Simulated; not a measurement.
# Energy ranking of LuSi₂Ge₃ structures

Computed with DFT PBE, scalar-relativistic, plane waves, PAW. All cells share a 420 eV cutoff and Γ-centred k meshes spaced at most about 0.3 Å⁻¹ (about 0.25 or finer for metals, 2π included). No spin polarisation.

Formation energies are uncorrected and refer to the elements' standard structures at the same level.

All energies are static (0 K, no zero-point motion). Only the structures computed here compete, so a lower one can exist. The k mesh leaves some 4 meV/atom of noise in the energy of each metallic cell.

Invented guesses were relaxed alike, and ends that match in structure were merged. ΔE counts from the first row. Coordination counts Ge atoms around Lu and Si (those within 1.25 times the shortest such distance or 1.15 times the sum of covalent radii; the shortest distance is added where it is long for a bond). The ends were matched against large subsets of the Crystallography Open Database and the Materials Project, so a missing match doesn't prove that a structure is unreported.

| # | reached from | type and space group | atoms | Å³/atom | coordination | ΔE (meV/atom) | gap on mesh (eV) | in databases |
| --- | --- | --- | --- | --- | --- | --- | --- | --- |
| 1 | random cell | R32 (No. 155) | 6 | 20.9 | Lu 6, Si 6 | 0 | 0.00 | no match |
| 2 | GdAl3Pd2 type (P6/mmm) | P6/mmm (No. 191) | 6 | 19.7 | Lu 12, Si 6 from 2.8 Å | 103 | 0.00 | no match |
| 3 | YbB2Rh3 type (P6/mmm) | P6/mmm (No. 191) | 6 | 19.7 | Lu 12, Si 6 | 109 | 0.00 | no match |
| 4 | random cell | P6/mmm (No. 191) | 6 | 34.1 | Lu 6, Si 6 from 3.9 Å | 506 | 0.00 | no match |

The lowest: Space group R32 (No. 155), trigonal, a = 6.854 Å, c = 9.263 Å. Lu is surrounded by 2 Si at 2.84 Å and 6 Ge at 2.93 Å; Si is surrounded by 3 Ge at 2.63 Å, 3 Ge at 2.80 Å and 1 Lu at 2.84 Å; Ge has 2 Si at 2.63 Å, 2 Si at 2.80 Å, 2 Lu at 2.93 Å and 4 Ge at 3.15–3.33 Å. Its energy over the elements is +0.12 eV/atom. The separate elements lie lower, so it is unstable against them. An observed structure of this formula, if there is one, may be missing.

```
Lu Si Ge
1.0
     3.42690    1.97852    3.08776
    -3.42690    1.97852    3.08776
     0.00000   -3.95704    3.08776
Lu Si Ge
1 2 3
Cartesian
  0.0000 0.0000 4.6316
  0.0000 0.0000 7.4727
  0.0000 0.0000 1.7906
  -1.5066 1.9785 3.0878
  -0.9602 -2.2940 3.0878
  2.4667 0.3155 3.0878
```

The second: Space group P6/mmm (No. 191), hexagonal, a = 5.445 Å, c = 4.604 Å. Around Lu lie 6 Si at 3.14 Å and 12 Ge at 3.57 Å; Si is surrounded by 6 Ge at 2.79 Å, 3 Si at 3.14 Å and 3 Lu at 3.14 Å; Ge is surrounded by 4 Ge at 2.72 Å, 4 Si at 2.79 Å and 4 Lu at 3.57 Å. The shortest distance is 2.63 Å (Si–Ge) in the first and 2.72 Å (Ge–Ge) in the second. Cells relaxed within their symmetry can be saddle points. Some types were kept out of the candidates beforehand, so the set may lack a known form.
